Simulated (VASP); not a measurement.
# Sn: training a machine-learned force field on the fly

Sn, Im-3m (no. 229), 36 atoms in the cell. PBE, on-the-fly training of a machine-learned force field; PAW potentials Sn (PBE set).

Ensemble: NpT.

## Input

INCAR.step1:
```
ALGO = Fast ; EDIFF = 1E-5
ENCUT = 260 ; GGA = PE
IBRION = 0 ; ISIF = 3
ISMEAR = -1 ; ISYM = 0
KPAR = 4 ; LANGEVIN_GAMMA = 10
LANGEVIN_GAMMA_L = 10 ; LASPH = True
LCHARG = False ; LREAL = Auto
LWAVE = False ; MDALGO = 3
ML_LMLFF = True ; ML_MODE = train
NCORE = 2 ; NELM = 60
NSW = 3000 ; PMASS = 100
POTIM = 4.0 ; PREC = Normal
RANDOM_SEED = 10113 0 0 ; SIGMA = 0.05
TEBEG = 136 ; TEEND = 590
```

INCAR.step2, as INCAR.step1 but for:
```
- NSW = 3000
- TEBEG = 136
- TEEND = 590
+ NSW = 1500
+ TEBEG = 959
+ TEEND = 959
```

INCAR.step3, as INCAR.step2 but for:
```
- NSW = 1500
- TEEND = 959
+ NSW = 3000
+ TEEND = 479
```

INCAR.step4:
```
ALGO = Fast ; EDIFF = 1E-5
ENCUT = 260 ; GGA = PE
ISMEAR = -1 ; ISYM = 0
KPAR = 4 ; LASPH = True
LCHARG = False ; LREAL = Auto
LWAVE = False ; ML_LMLFF = True
ML_MODE = refit ; NCORE = 2
NELM = 60 ; PREC = Normal
SIGMA = 0.05
```

KPOINTS:
```
k-points
0
Monkhorst-Pack
  2 2 2
```

ICONST:
```
LA 1 2 0
LA 1 3 0
LA 2 3 0
LR 1 0
LR 2 0
LR 3 0
S 1 0 0 0 0 0 0
S 0 1 0 0 0 0 0
S 0 0 1 0 0 0 0
S 0 0 0 1 -1 0 0
S 0 0 0 1.3333333 0 -1 0
```

POSCAR.step1:
```
Sn
1.0
   -5.6839554576      5.6839554576      5.6839554576
    5.6839554576     -5.6839554576      5.6839554576
    7.5786072768      7.5786072768     -7.5786072768
Sn
36
Direct
    0.0000000000      0.0000000000      0.0000000000
    0.0000000000      0.0000000000      0.2500000000
    0.0000000000      0.0000000000      0.5000000000
    0.0000000000      0.0000000000      0.7500000000
    0.0000000000      0.3333333333      0.0000000000
    0.0000000000      0.3333333333      0.2500000000
    0.0000000000      0.3333333333      0.5000000000
    0.0000000000      0.3333333333      0.7500000000
    0.0000000000      0.6666666667      0.0000000000
    0.0000000000      0.6666666667      0.2500000000
    0.0000000000      0.6666666667      0.5000000000
    0.0000000000      0.6666666667      0.7500000000
    0.3333333333      0.0000000000      0.0000000000
    0.3333333333      0.0000000000      0.2500000000
    0.3333333333      0.0000000000      0.5000000000
    0.3333333333      0.0000000000      0.7500000000
    0.3333333333      0.3333333333      0.0000000000
    0.3333333333      0.3333333333      0.2500000000
    0.3333333333      0.3333333333      0.5000000000
    0.3333333333      0.3333333333      0.7500000000
    0.3333333333      0.6666666667      0.0000000000
    0.3333333333      0.6666666667      0.2500000000
    0.3333333333      0.6666666667      0.5000000000
    0.3333333333      0.6666666667      0.7500000000
    0.6666666667      0.0000000000      0.0000000000
    0.6666666667      0.0000000000      0.2500000000
    0.6666666667      0.0000000000      0.5000000000
    0.6666666667      0.0000000000      0.7500000000
    0.6666666667      0.3333333333      0.0000000000
    0.6666666667      0.3333333333      0.2500000000
    0.6666666667      0.3333333333      0.5000000000
    0.6666666667      0.3333333333      0.7500000000
    0.6666666667      0.6666666667      0.0000000000
    0.6666666667      0.6666666667      0.2500000000
    0.6666666667      0.6666666667      0.5000000000
    0.6666666667      0.6666666667      0.7500000000
```

Commands (each step's output is kept before the next begins):
```
cat potpaw_PBE.64/Sn/POTCAR > POTCAR
cp INCAR.step1 INCAR
cp POSCAR.step1 POSCAR
mpirun -np 8 vasp_std > vasp.out
cp ML_ABN ../ML_AB1
cp ML_ABN ML_AB
cp INCAR.step2 INCAR
mpirun -np 8 vasp_std > vasp.out
cp ML_ABN ../ML_AB1
cp CONTCAR POSCAR
cp ML_ABN ML_AB
cp INCAR.step3 INCAR
mpirun -np 8 vasp_std > vasp.out
cp ML_ABN ../ML_AB1
cp ML_FFN ../ML_FFB
cp ML_ABN ML_AB
cp INCAR.step4 INCAR
mpirun -np 8 vasp_std > vasp.out
cp ML_FFN ../ML_FF
```

## Result

- Force error on the training data (eV/Å): 0.0615
- Energy error on the training data (eV/atom): 0.00839
- Steps with first-principles forces: 266
- Steps in all: 7500

Stages of the training:

| From (K) | To (K) | Steps | With first-principles forces | Force error (eV/Å) |
|---|---|---|---|---|
| 136 | 590 | 3000 | 133 | 0.0571 |
| 959 | 959 | 1500 | 86 | 0.0602 |
| 959 | 479 | 3000 | 47 | 0.0620 |

ICONST holds the cell's shape from the second stage on; the first runs without it.

The force field was trained in 7500 steps, 266 of them with a first-principles calculation.

VASP 6.6.1 took 2540 s on 8 cores (Intel Xeon 6975P-C (Granite Rapids)), a shared host.
